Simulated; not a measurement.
A single-point calculation of a free-standing Janus 1T monolayer of HfOS with a plane-wave code, at the level LC-ωPBE. The cell was relaxed beforehand with r2SCAN.

input.yaml:
```yaml
crystal:
  lattice:
    - [3.4033412159, 0.0, 0.0]
    - [-1.701670608, 2.9473799507, 0.0]
    - [0.0, 0.0, 29.8531385176]
  atoms:
    - { symbol: Hf, position: [0.0, 0.0, 0.309675593] }
    - { symbol: O, position: [0.3333333333, 0.6666666667, 0.3377110105] }
    - { symbol: S, position: [0.6666666667, 0.3333333333, 0.2570409154] }
  periodic: [true, true, false]
kpoints:
  mp_grid: { grid: [6, 6, 1] }
hamiltonian:
  xc: lc_wpbe
scf:
  occupations: { method: fixed }
  n_extra_bands: 4
output:
  forces: true
  stress: true
  eigenvalues: true
  write_density: true
  write_potential: true
  elf: true
  volumetric_format: npy
```

Run as `dft run input.yaml --threads 4 --pin off --max-ram 5529MiB --backend cpu --events-out ev --progress --plain --runs-dir out`.

**Question.** It ran on 4 threads of Arm Neoverse V1 (shared host), load about 0.4 per core. About how long did it take, and how much host memory at the peak?

**Answer.** About 96 s, with a peak of 4 GiB.

The output, standing remarks left out:
```
Pseudopotential: Hf, paw, valence charge 26, recommended cutoff 420 eV (normal)
Pseudopotential: O, paw, valence charge 6, recommended cutoff 420 eV (normal)
Pseudopotential: S, paw, valence charge 6, recommended cutoff 420 eV (normal)
Functional definition: LC-wPBE
Crystal: 3 atoms, lattice volume = 299.455 Å³
Basis set: ecut = 420 eV, 5871 PW (Γ)
Bands: 23, of which v1, the nominal top of the filled ones, is band 19 counted from 1 (18 counted from 0)
Symmetry: 6 space group operations
Space group: P3m1 (ITA 156)
k-points: 7 of 36 (time reversal used)
[warm-up without exact exchange]
SCF 1 stopped early in 5 iterations: F = -17195.389330 eV  dr2 = 4.29e-5
[exact exchange on]
Exchange kernel: α = 0.0000 at short range, 1.0000 at long range (ω = 0.7559 Å⁻¹), several ranges, Wigner–Seitz truncation, v(0) = 16353.8407 eV·Å³, q-mesh 6×6×1
SCF 2 stopped early in 9 iterations: F = -17189.251552 eV  dr2 = 7.95e-6
hybrid outer 1: dexx = +1.903e-1 eV, tail = 3.66e-3 eV
SCF 3 converged in 7 iterations: F = -17189.251259 eV  dr2 = 1.85e-10
hybrid outer 2: dexx = +3.566e-5 eV, tail = 5.15e-6 eV, Δε = 1.11e-2 eV, ΔF = 3.37e-2 eV/Å
SCF 4 converged in 5 iterations: F = -17189.251264 eV  dr2 = 8.69e-11
hybrid outer 3: dexx = +1.153e-7 eV, tail = 3.44e-8 eV, Δε = 4.16e-4 eV, ΔF = 8.38e-4 eV/Å
SCF 5 converged in 2 iterations: F = -17189.251264 eV  dr2 = 1.02e-10
hybrid outer 4: dexx = +4.893e-10 eV, tail = 4.22e-10 eV, Δε = 2.20e-5 eV, ΔF = 2.10e-5 eV/Å
WARN: The output density's exchange-correlation potential varies sharply where the density is thin. Do not read a vacuum level from v_tot or v_xc, or from such a field of the output density. […]
hybrid SCF converged: 4 outer / 23 inner (+5 warm-up)
Free energy (F): -17189.251264 eV
Fermi energy:    -8.781474 eV
--- Forces (eV/Å), atoms counted from 1 ---
  atom   1  Hf      0.00000      0.00000    -0.38651
  atom   2  O       0.00000      0.00000      0.02158
  atom   3  S       0.00000      0.00000      0.36484
--- 2D stress c σ (N/m, compression-positive) ---
       -0.426123       0.000000       0.000000
        0.000000      -0.426123       0.000000
        0.000000       0.000000       0.000000
  P = ½ c Tr σ = -0.4261 N/m
--- Band table (eV; the first three rows and the last of 7) ---
  k-point 0: bands = […, -15.4609, -15.4609, -15.4283, -11.4395, -8.7815, -8.7815, -0.8747, -0.1972, -0.1042, -0.1042]
  k-point 1: bands = […, -15.7384, -15.2119, -15.0267, -11.1781, -10.3761, -9.4163, -0.4583, -0.3860, 0.2633, 0.7835]
  k-point 2: bands = […, -16.0184, -14.7868, -14.4696, -12.8672, -10.7024, -10.1854, -0.7490, 0.9743, 1.3348, 1.9183]
  k-point 6: bands = […, -15.3351, -15.1927, -14.7026, -12.3220, -12.1085, -11.5407, 0.2440, 0.6878, 2.3812, 3.2533]
```

The rows of the band table are 0: (0, 0, 0) = Γ, 1: (0, 1/6, 0), 2: (0, 1/3, 0), 6: (1/3, 1/3, 0) = K.

Planar averages along the third cell vector, from rho_z.tsv and v_z.tsv (valence density with its augmentation; electrostatic potential energy of an electron):
```tsv
z (Å)	ρ (e/Å³)	v_es (eV)
3.88	0.0000	1.11
4.33	0.0000	1.11
4.78	0.0002	1.11
5.08	0.0005	1.11
5.52	0.0023	1.08
5.97	0.0106	0.95
6.42	0.0467	0.36
6.87	0.1738	-2.30
7.31	0.3538	-8.70
7.61	0.3972	-10.65
8.06	0.4429	-11.42
8.51	0.5496	-11.88
8.96	1.9718	-16.96
9.40	2.5623	-18.45
9.85	1.1989	-18.24
10.15	0.8291	-14.15
10.60	0.2944	-6.06
11.05	0.0601	-2.03
11.49	0.0125	-1.31
11.94	0.0027	-1.16
12.39	0.0006	-1.12
12.69	0.0002	-1.12
13.14	0.0000	-1.11
13.58	0.0000	-1.11
```

LC-ωPBE gives a direct gap of 7.91 eV at Γ. The mean stress, -0.4 N/m, is small, and the program warns that its thresholds are loose for a hybrid's stress. The largest force is 0.39 eV/Å.

Spin-unpolarised throughout. Whether this structure exists isn't addressed.

Spin-orbit coupling is left out, which matters wherever the heavy atoms make up the band edges.

The meshes of the hybrids are coarse, so their gaps aren't converged to the digits shown.
